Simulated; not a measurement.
## MgNi2Te3: rattling a relaxed structure

The structure comes from a generated guess, relaxed at this level; another structure or a mixture of phases may lie lower.

These are results of an electronic-structure code, DFT PBE, scalar-relativistic, plane waves, PAW, not measurements. Plane waves to 420 eV, a k mesh through Γ of 6×6×6 on the computed 12-atom cell and Gaussian smearing (0.10 eV); no spin polarisation.

The cell below (12 atoms, space group R-3c (No. 167)) is relaxed within its symmetry.

```
CELL_PARAMETERS angstrom
3.56280 2.05699 5.78082
-3.56280 2.05699 5.78082
0.00000 -4.11397 5.78082
ATOMIC_POSITIONS crystal
Mg 0.50000 0.50000 0.50000
Mg 0.00000 0.00000 0.00000
Ni 0.84255 0.84255 0.84255
Ni 0.15745 0.15745 0.15745
Ni 0.65745 0.65745 0.65745
Ni 0.34255 0.34255 0.34255
Te 0.94879 0.25000 0.55121
Te 0.55121 0.94879 0.25000
Te 0.25000 0.55121 0.94879
Te 0.44879 0.05121 0.75000
Te 0.05121 0.75000 0.44879
Te 0.75000 0.44879 0.05121
```

For the test it was strained at random (σ = 1.5 % a component), the atoms were moved at random (σ = 0.10 Å), and all was relaxed again on a 6×6×6 mesh (in the run’s order of axes) with 0.20 eV smearing, with no symmetry imposed.

Spin–orbit coupling, which can matter for Te, is left out. Trial moments died out on the coarse mesh, so the last step has no spin; another magnetic start might hold.

Question: Is the structure stable against such a distortion?

Answer: It returns, within 1 meV/atom of the unmoved cell on that mesh and with the same symmetry when read at 0.1 Å (P1 at 0.01 Å, so small strains and shifts remain). No instability shows in this cell; modes of other wave vectors, which need another repeat, aren't tested.

Wall-clock times with 12 atoms in the input, where recorded: PBE single point (2 runs), 10 to 13 s each; PBE cell relaxation (2 runs), 80 s to 6.3 min each. They ran on 4 threads of Intel Xeon at 2.6 GHz (Ice Lake). Launch command: `dft run input.yaml --threads 4 --pin off --max-ram 8192MiB --backend cpu --events-out ev --progress --plain --runs-dir out`. Each time covers all that its run computed. The hosts were shared, and the program was a development build.
